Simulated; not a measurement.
Computed with an electronic-structure code, DFT PBE, scalar-relativistic, plane waves, PAW. All cells share a 420 eV cutoff and Γ-centred k meshes spaced at most about 0.3 Å⁻¹ (about 0.25 or finer for metals, 2π included). No spin polarisation.

All energies are static (0 K, no zero-point motion).

Question: Order these relaxed structures of Ca₃SiS by energy, lowest first, with the energy over the lowest of them.
A.

Space group Pm-3m (No. 221). a = 5.233 Å, b = 5.233 Å, c = 5.233 Å, α = 90.00°, β = 90.00°, γ = 90.00°
```
atom  site  symmetry       x       y       z
  Ca    3c    4/mm.m  0.5000  0.0000  0.5000
  Si    1a      m-3m  0.0000  0.0000  0.0000
   S    1b      m-3m  0.5000  0.5000  0.5000
```

B.

Space group P4/mmm (No. 123). a = 4.002 Å, b = 4.002 Å, c = 8.749 Å, α = 90.00°, β = 90.00°, γ = 90.00°
```csv
atom,site,symmetry,x,y,z
Ca,1a,4/mmm,0.0000,0.0000,0.0000
Ca,2h,4mm,0.5000,0.5000,0.3185
Si,1c,4/mmm,0.5000,0.5000,0.0000
S,1b,4/mmm,0.0000,0.0000,0.5000
```

C.

Space group Pm (No. 6). a = 5.309 Å, b = 5.193 Å, c = 5.494 Å, α = 90.00°, β = 92.76°, γ = 90.00°
| atom | site | symmetry | x | y | z |
| --- | --- | --- | --- | --- | --- |
| Ca | 1b | m | 0.4857 | 0.5000 | 0.4247 |
| Ca | 1a | m | 0.5666 | 0.0000 | 0.9983 |
| Ca | 1a | m | 0.0009 | 0.0000 | 0.4538 |
| Si | 1b | m | 0.9467 | 0.5000 | 0.1112 |
| S | 1a | m | 0.5002 | 0.0000 | 0.5120 |

Answer: C (0 meV/atom), A (21 meV/atom), B (138 meV/atom). Forms: C Pm; A antiperovskite type, Pm-3m; B P4/mmm. Counting S or Si atoms around Ca (for each partner element, those within 1.25 times its shortest distance or 1.15 times the sum of covalent radii, where it is the nearest in units of that sum or under 1.3; a plus sign parts groups by distance over the sum of covalent radii; a slash parts the counts of unlike sites): C has Ca 2+2; A has Ca 2+4; B has Ca 4/1+4. Origin: A and B, invented; C, invented, then shaken at random and relaxed again. Shaken at random and relaxed again, A falls into C, 21 meV/atom lower, so it is a saddle point or a shallow minimum.

For metals, differences of a few meV/atom aren't resolved. A magnetic state wasn't ruled out in cells without spin, among them P4/mmm. Cells without such a test can be saddle points. Some structure types and database cells were kept out of the candidates from the start, so a known form may be missing.
